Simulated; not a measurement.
All numbers below come from DFT PBE, scalar-relativistic, plane waves, PAW. All cells share a 420 eV cutoff and Γ-centred k meshes spaced at most about 0.3 Å⁻¹ (about 0.25 or finer for metals, 2π included). No spin polarisation.

Temperature and zero-point effects are left out.

Two relaxed structures of Ti3W2:

A. Space group R-3m (No. 166), trigonal, a = 4.545 Å, c = 13.692 Å. Ti on a site of symmetry 3m is surrounded by 4 W at 2.72–2.80 Å, 4 Ti at 2.76–2.82 Å, 3 Ti at 3.15 Å and 3 W at 3.21 Å; around Ti on a site of symmetry -3m lie 2 W at 2.71 Å, 6 Ti at 2.76 Å and 6 W at 3.21 Å; W has 5 Ti at 2.71–2.80 Å, 3 W at 2.76 Å and 6 Ti at 3.21 Å.

B. Space group I4/mmm (No. 139), tetragonal, a = 3.149 Å, c = 16.863 Å. Ti on a site of symmetry 4/mmm is surrounded by 8 Ti at 2.87 Å, 4 Ti at 3.15 Å and 2 W at 3.45 Å; Ti on a site of symmetry 4mm is surrounded by 4 W at 2.76 Å, 4 Ti at 2.87 Å, 4 Ti at 3.15 Å, 1 W at 3.17 Å and 1 Ti at 3.63 Å; W is surrounded by 4 W at 2.71 Å, 4 Ti at 2.76 Å, 4 W at 3.15 Å, 1 Ti at 3.17 Å and 1 Ti at 3.45 Å.

Problem. Which is lower in energy, and by how much?

Solution. A is lower, by 28 meV/atom. A has Ti and W ordered on bcc sites, space group R-3m (No. 166), 16.3 Å³/atom and no gap on its mesh; B has Ti and W ordered on bcc sites, space group I4/mmm (No. 139), 16.7 Å³/atom and no gap. Counting all near atoms (those within 1.25 times the shortest distance at each site; a plus sign parts nearer from farther groups; a slash parts the counts of unlike sites), A has Ti 8+6, W 8+6 and B has Ti 13/14, W 8+5. Both come from invented guesses.

For metals, differences of a few meV/atom aren't resolved. Spin–orbit coupling, which can matter for W, is left out. Cells relaxed within their symmetry can be saddle points.
